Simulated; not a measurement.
The calculation used DFT PBE, scalar-relativistic, plane waves, PAW. Settings: cutoff 420 eV, Γ-centred meshes spaced at most about 0.3 Å⁻¹, and about 0.25 Å⁻¹ or finer for metals (2π included), Gaussian smearing. Spin is collinear in cells that carry moments; the others ran without spin or lost their moments.

Each guess is relaxed in cell and atoms at zero pressure, on a coarse mesh first where it starts far from rest and then on a converged one. The steps can't lower the symmetry of the start, but it can rise. Energies are static (0 K, no zero-point motion).

Two unrelaxed guesses for Ti3Al4Ni:

A. (collinear spin from parallel moments)

```
CELL_PARAMETERS angstrom
3.83419 0.00000 0.00000
0.00000 3.83419 0.00000
0.00000 0.00000 7.84475
ATOMIC_POSITIONS crystal
Ti 0.00000 0.00000 0.00000
Ti 0.50000 0.50000 0.00000
Ti 0.50000 0.50000 0.50000
Al 0.00000 0.50000 0.75000
Al 0.00000 0.50000 0.25000
Al 0.50000 0.00000 0.75000
Al 0.50000 0.00000 0.25000
Ni 0.00000 0.00000 0.50000
```

B. (collinear spin from parallel moments)

```
CELL_PARAMETERS angstrom
6.13271 0.00000 0.00000
0.00000 6.13271 0.00000
0.00000 0.00000 3.06635
ATOMIC_POSITIONS crystal
Ti 0.50000 0.00000 0.50000
Ti 0.50000 0.50000 0.50000
Ti 0.00000 0.50000 0.50000
Al 0.25000 0.75000 0.00000
Al 0.25000 0.25000 0.00000
Al 0.75000 0.75000 0.00000
Al 0.75000 0.25000 0.00000
Ni 0.00000 0.00000 0.50000
```

Question: Which guess leads to the lower structure, and by how much?

Answer: B ends lower, by 41 meV/atom. A: P4/mmm at 14.4 Å³/atom → P4/mmm at 15.3 Å³/atom; B: P4/mmm at 14.4 Å³/atom → P4/mmm at 15.2 Å³/atom. Counting all near atoms (those within 1.25 times the shortest distance at each site; a plus sign parts nearer from farther groups; a slash parts the counts of unlike sites), the end of A has Ti 12, Al 12, Ni 12 and the end of B has Ti 14/8+6, Al 12, Ni 8+6. End of A. Conventional cell: a = 4.006 Å, c = 7.641 Å. Ti on its first site has 4 Ti at 2.83 Å and 8 Al at 2.84 Å; Al has 2 Ni at 2.69 Å, 6 Ti at 2.69–2.84 Å and 4 Al at 2.83 Å; Ni is surrounded by 8 Al at 2.69 Å and 4 Ti at 2.83 Å; 2 more sites not described. End of B. Conventional cell: a = 6.276 Å, c = 3.092 Å. Ti on a site of symmetry mmm has 8 Al at 2.71 Å, 4 Ti at 3.09–3.14 Å and 2 Ni at 3.14 Å; Al is surrounded by 2 Ni at 2.51 Å, 4 Ti at 2.71 Å, 2 Al at 2.81 Å, 2 Ti at 2.90 Å and 2 Al at 3.09 Å; Ni has 8 Al at 2.51 Å, 2 Ni at 3.09 Å and 4 Ti at 3.14 Å; 1 more site not described.

Ends held by symmetry can be saddle points. Neither end is the lowest form computed: that has space group P4/mmm (No. 123) and lies 59 meV/atom below the better end. A magnetic state wasn't ruled out in cells without spin, among them P4/mmm at 15.2 Å³/atom. Another magnetic order may lie lower. Some types were kept out of the candidates beforehand, so the set may lack a known form.
